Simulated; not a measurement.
input.yaml

```yaml
crystal:
  lattice:
    - [2.1071951087, 0.0, 0.0]
    - [-1.0535975543, 1.8248844949, 0.0]
    - [0.0, 0.0, 3.4410496125]
  atoms:
    - { symbol: C, position: [0.3333333333, 0.6666666667, 0.25] }
    - { symbol: C, position: [0.6666666667, 0.3333333333, 0.75] }
hamiltonian:
  xc: blyp
  pseudopotentials:
    kind: paw
    paw:
      C: "pseudopotentials/C.paw"
basis:
  ecutwfc: 420
  fft_grid_basis: typed
kpoints:
  mp_grid: { grid: [17, 17, 9], shift: [0, 0, 0] }
magnetization:
  spin_polarized: false
scf:
  occupations: { method: fermi_dirac, width: 0.1 }
relax:
  max_steps: 60
  f_tol: 0.01
  cell: {}
```

Output

```
Engine: dft, aarch64-unknown-linux-gnu
Pseudopotentials: kind: paw
Pseudopotential: C, paw, valence charge 4, recommended cutoff 420 eV (normal) 
Functional definition: BLYP
  parameter beta = 0.0042
  parameter a = 0.04918
  parameter b = 0.132
  parameter c = 0.2533
  parameter d = 0.349
  exchange = b88_x(beta = beta)
  correlation = lyp_c(a = a, b = b, c = c, d = d)
Crystal: 2 atoms, lattice volume = 13.232 Å³
Basis set: ecut = 420 eV, 263 PW (Γ), exchange–correlation on 30×30×48 points (8 copies of the dense FFT grid, shifted against one another)
Bands: 8, of which v1, the nominal top of the filled ones, is band 4 counted from 1 (3 counted from 0)
Symmetry: 24 space group operations
Space group: P63/mmc (ITA 194), of the structure as read, at distance tolerance 2.4e-5 Å
k-points: 165 of 2601
Non-local potential: C, projectors of the file, l = 0: 2, l = 1: 2, l = 2: 1
PAW form: soft (Blöchl's): semilocal exchange-correlation on the pseudo side does not see the compensation charge
PAW frozen core: C, regenerated for the run's functional, and the local potential with it (the file was generated under x = pbe(κ = 0.804, μ = 0.2195149727645171), c = pbe(β = 0.06672455060314922))
PAW one-centre angular grid: C, 110 points (default); XC on 64 Gauss nodes
Initial density: superposition of atomic densities (neutral atoms: chi_scale 0, normalization atom), corrected by the library's trained network
Initial wavefunctions: pseudopotential atomic-orbital guess
Functional: x = b88, c = lyp
SCF iter   1: F=—  HF=-493.958209 eV  |F-HF|=—  |Δ(HF+E_count)|=         —  Δρ=1.80e-2  dr2=2.56e-2  ethr=1.77e-3  ⟨swp⟩=4.6  Hψ=8571  notcnv=0
SCF iter   2: F=—  HF=-493.951461 eV  |F-HF|=—  |Δ(HF+E_count)|=   6.75e-3  Δρ=1.04e-2  dr2=8.75e-3  ethr=3.20e-4  ⟨swp⟩=1.0  Hψ=2640  notcnv=0
SCF iter   3: F=—  HF=-493.948461 eV  |F-HF|=—  |Δ(HF+E_count)|=   3.00e-3  Δρ=4.66e-4  dr2=8.37e-6  ethr=1.09e-4  ⟨swp⟩=2.9  Hψ=2550  notcnv=0  defer=7
SCF iter   4: F=—  HF=-493.948495 eV  |F-HF|=—  |Δ(HF+E_count)|=   3.39e-5  Δρ=4.72e-5  dr2=1.73e-7  ethr=1.05e-7  ⟨swp⟩=2.1  Hψ=1914  notcnv=0  defer=7
iter 5 did not close the SCF: its close was put off for the readings that it lacked (scf_convergence_deferred on its scf_iter line)
...
SCF 61 converged in 4 iterations: F = -495.318880 eV  dr2 = 1.02e-11
relax step  61: F+E_penalty+E_count = -495.31888006 eV  Δ(F+E_penalty+E_count) = -4.869e-3 eV  max|allowed force component| = 3.614e-20 eV/Å  Δτ_max = 0.0000 Å  P = +0.085 GPa  Ω = 25.167 Å³  stress off target by 3.32e-1 GPa  SCF on the basis re-selected at this cell (its energy is not comparable with the rows above)  (4 SCF iters)
basis re-selected at this cell: Δ(F+E_penalty+E_count) = -4.869e-3 eV, ΔP = +0.055 GPa vs the last step (what re-selecting the basis moved, of the pressure what is left beyond the Pulay correction that the steps carried, after the strain that the cell walked since its last selection, with what the two solves' SCF thresholds leave and, on support functions, any second-order correction that the steps lacked; it is no measure of the basis error at this ecutwfc). This SCF's stress stands 3.32e-1 GPa from its target on what of the cell is left free (relax.cell.stress_tol is 5.00e-2 GPa) and its largest allowed force component is 3.61e-20 eV/Å (relax.f_tol is 1.00e-2 eV/Å): not within both, so this SCF does not close the relaxation
Step failed. What follows is not a result of the run: it is the report of the last solve that finished, which converged after 4 SCF iterations.
Free energy (F): -495.318880 eV
Harris-Foulkes:  -495.318880 eV  (|F-HF|=9.49e-12)
Internal energy: -495.294051 eV  (E = F + TS)
E sigma→0 (E₀):  -495.306466 eV
Entropy (-TS):   -0.024829 eV (-12.414 meV/atom)
Fermi energy:    4.062715 eV
--- Per-component energies (eV) ---
  E_band       = -30.259244
  E_kinetic    = 164.705778
  E_local      = -412.102290  (includes V_loc(G=0)·N_el)
  E_nonlocal   = 57.103867
  E_hartree    = 141.206149
  E_xc         = -90.790603
  E_vxc        = -111.833762  (∫ρ·V_xc dr)
  E_paw        = -199.326179  (= ΣΔE_a)
  E_vpaw       = -10.545191  (= ΣTr[D̂ρ^β])
  E_aug_tail   = 0.000007  (compensation charges beyond the density's cutoff)
  E_ewald      = -156.094091
  E_core_change = 0.003309  (= ΣΔE_core)
  E_smearing   = -0.024829  (= −TS)
  E_closure    = -0.000000  (closes the sum)
  Σ components = -495.318880   (vs F -495.318880, Δ=0.00e0)
--- Forces (eV/Å), atoms counted from 1 ---
  atom   1  C      0.00000000     0.00000000     0.00000000
  atom   2  C     -0.00000000    -0.00000000    -0.00000000
  max |Σ_I F_I| component: 4.52e-21 eV/Å
--- Stress (GPa, compression-positive) ---
       -0.038193       0.000000       0.000000
       -0.000000      -0.038193       0.000000
        0.000000       0.000000       0.332302
  P = ⅓ Tr σ = 0.0853 GPa (0.853 kbar)
End of that report.
Error: variable-cell relaxation did not converge after 61 `relax_step` rows, as none of its last 7 fresh-basis SCF(s) at a relaxed cell met both thresholds with a finite energy. The last misses `relax.cell.stress_tol`: largest allowed force component 3.61e-20 eV/Å (`relax.f_tol` 1.00e-2 eV/Å), stress off the target on the free part of the cell 3.32e-1 GPa (`relax.cell.stress_tol` 5.00e-2 GPa), F+E_penalty+E_count -495.31888006 eV. The closest is row 61, whose structure comes with this error. Larger ratio of force or stress to its threshold at each such SCF whose figures are numbers: 796.928, 188.049, 46.516, 20.716, 11.935, 8.446, 6.647. The dense FFT grid had 15×15×24 points at the cell where the steps before the first such SCF started and, at each such SCF in turn, 15×15×36, 15×15×45, 15×15×48, 15×15×54, 15×15×60, 15×15×60, 15×15×60, so 5 of them had another grid than the one listed just before. After the last such SCF `relax.max_steps` ran out. If the threshold ratios fall while the rows' cell is stable, continue in a new run from this error's structure with a larger `relax.max_steps`. Ratios that fall only as the cell collapses won't converge, and for ratios that don't fall see `relax.cell`. Where this run's directory can be resumed (`checkpoint.write`), a resume goes on for up to `relax.max_steps` more
  cell:  # Å, volume = 25.1669 Å³
    - [1.8043413712188179, -2.4718571742904142e-11, -1.4012416677453462e-31]
    - [-0.9021706855880021, 1.5626054645871037, 3.354746359072426e-31]
    - [-2.210241109365975e-31, 4.989737218165105e-31, 8.926110062692498]
  atoms:
    - { symbol: C, position: [0.3333333333333333, 0.6666666666666666, 0.25] }
    - { symbol: C, position: [0.6666666666666665, 0.33333333333333326, 0.75] }
```

The run did not converge.

The BLYP relaxation behind this (2 atoms in its input) lasted 37 s of wall time on 2 threads (processor not recorded). The program was a development build.
